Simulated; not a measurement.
Recipe of this trial structure of Ta₂H₃: random cell by space group and Wyckoff sites (Cmmm, No. 65). Lengths were set from tabulated atomic sizes, so they are only a guess.

```cif
data_structure
_symmetry_space_group_name_H-M 'Cmmm'
_symmetry_Int_Tables_number 65
_cell_length_a 4.4097
_cell_length_b 5.7218
_cell_length_c 5.4733
_cell_angle_alpha 90.000
_cell_angle_beta 90.000
_cell_angle_gamma 90.000
_cell_volume 138.10
loop_
_atom_site_label
_atom_site_type_symbol
_atom_site_symmetry_multiplicity
_atom_site_Wyckoff_symbol
_atom_site_fract_x
_atom_site_fract_y
_atom_site_fract_z
_atom_site_occupancy
Ta1 Ta 2 d 0.00000 0.00000 0.50000 1
Ta2 Ta 2 c 0.50000 0.00000 0.50000 1
H1 H 4 e 0.25000 0.25000 0.00000 1
H2 H 2 b 0.50000 0.00000 0.00000 1
```

Theory: DFT PBE, scalar-relativistic, plane waves, PAW. Cutoff 420 eV, Gaussian smearing, Γ-centred meshes. Cell and atoms relax first on a coarse mesh and then on a finer one. In between, the cell is made exact in the group found at 0.06 Å. In metals the finer mesh still leaves noise of several meV/atom or more. The steps can't lower the symmetry of their start. No spin polarisation.

A guess keeps its type if space group and coordination stay and the shape of the cell changes little (axis ratios within about 15 %, angles within 6°); the volume may change.

Question: Does this structure survive the relaxation?

Answer: It doesn't keep its type. The symmetry goes from Cmmm (No. 65) to P4/mmm (No. 123). The volume per atom shrinks by 26.6 %, from 13.8 to 10.1 Å³. The shortest distance goes from 1.81 Å (H–H) to 1.68 Å (Ta–H). Counting neighbours within 15 % of an atom's shortest distance, the start has H 2/4, Ta 2 and the end H 2, Ta 2/12. In detail, at the end Ta on its first site is surrounded by 8 H at 2.57 Å and 4 Ta at 2.75 Å; around Ta on its second site lie 2 H at 1.68 Å, 8 H at 2.57 Å and 4 Ta at 2.75 Å; H on a site of symmetry mmm is surrounded by 2 H at 1.94 Å and 8 Ta at 2.57 Å; 1 more site not described.

```
Ta H
1.0
     3.88546    0.00000    0.00000
     0.00000    3.88546    0.00000
     0.00000    0.00000    3.35519
Ta H
2 3
Direct
  0.00000 0.00000 0.50000
  0.50000 0.50000 0.50000
  0.00000 0.50000 0.00000
  0.50000 0.00000 0.00000
  0.50000 0.50000 0.00000
```

Formation energies are uncorrected and refer to the elements' standard structures at the same level (H₂ as a molecule).

Question: At what energy does it end?

Answer: +0.89 eV/atom. The separate elements lie lower, so it is unstable against them.

The last run used a 10×10×12 mesh (in the run's order of axes) for its 5-atom cell and Gaussian smearing of 0.10 eV. Spin–orbit coupling, which can matter for Ta, is left out. The cell is a metal run without spin; a magnetic state may lie lower. With hydrogen, zero-point motion can shift formation energies by some tens of meV/atom. Symmetry constrained the relaxation, so the result can be a saddle point. Another cell of Ta2H3 relaxed alike, in C2/m, lies 0.98 eV/atom lower, so this cell isn't the stable form at this level.

In counts of neighbours, a slash parts the counts of unlike sites.

Wall times with 5 atoms in the input, where recorded: PBE single point, 3.2 s; PBE cell relaxation (4 runs), 7.7 s to 2.5 min each. They ran on one thread of Arm Neoverse V1. Launch command: `dft run input.yaml --threads 1 --pin off --max-ram 2560MiB --backend cpu --events-out ev --progress --plain --runs-dir out`. Each time covers all that its run computed. The hosts were shared, and the program was a development build.
